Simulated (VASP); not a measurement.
# InHg in VASP: the effect of target pressure

Crystal: InHg.

```
In Hg
1.0
     0.00000    3.06885    3.06885
     3.06885    0.00000    3.06885
     3.06885    3.06885    0.00000
In Hg
1 1
Direct
  0.00000 0.00000 0.00000
  0.50000 0.50000 0.50000
```

The cell was built by a generator and needn't be a form met in nature.

Alike in all runs:

| Item | Value |
| --- | --- |
| Program | VASP 6.6.1 |
| Task | relaxation of cell and atoms |
| Functional | PBE |
| Potentials or basis | VASP PAW PBE potentials, release 64 (In_d, Hg) |
| Cutoff | 600 eV |
| k mesh | 8 × 8 × 8 |
| Occupations | fermi-dirac, width 0.05 eV |
| Spin | no spin polarisation |

Each run relaxes the cell or the atoms first.

```csv
target pressure,target pressure,relaxed volume (Å³/atom)
0 GPa,-,29.24
2 GPa,2 GPa,27.24
5 GPa,5 GPa,25.41
10 GPa,10 GPa,?
20 GPa,20 GPa,21.49
30 GPa,30 GPa,20.13
```

Task: What does the run with target pressure 10 GPa give?

Result: Relaxed volume 23.61 Å³/atom.

Worked out: In Murnaghan's law V^(-B') rises as a straight line in P. The other rows fit best with B' = 5.6, V0 = 29.23 Å³/atom and B0 = 24 GPa, which gives 23.56 Å³/atom at 10 GPa, against the run's 23.61.

Caveats: the cell is relaxed towards a set pressure, so the enthalpy falls and the energy may rise (some runs); the volume moved by over 15 % at a fixed basis, so the end points are rough (some runs).

Run times: 6 timed runs behind this (PBE cell relaxation; inputs of 2 atoms) took 82 s to 5.4 min of wall time each (median 2.3 min), on one MPI rank of Intel Xeon Platinum 8488C (Sapphire Rapids). Launch command: `mpirun -np 1 vasp_std > vasp.out`. The hosts were shared with other jobs, which can slow a run.
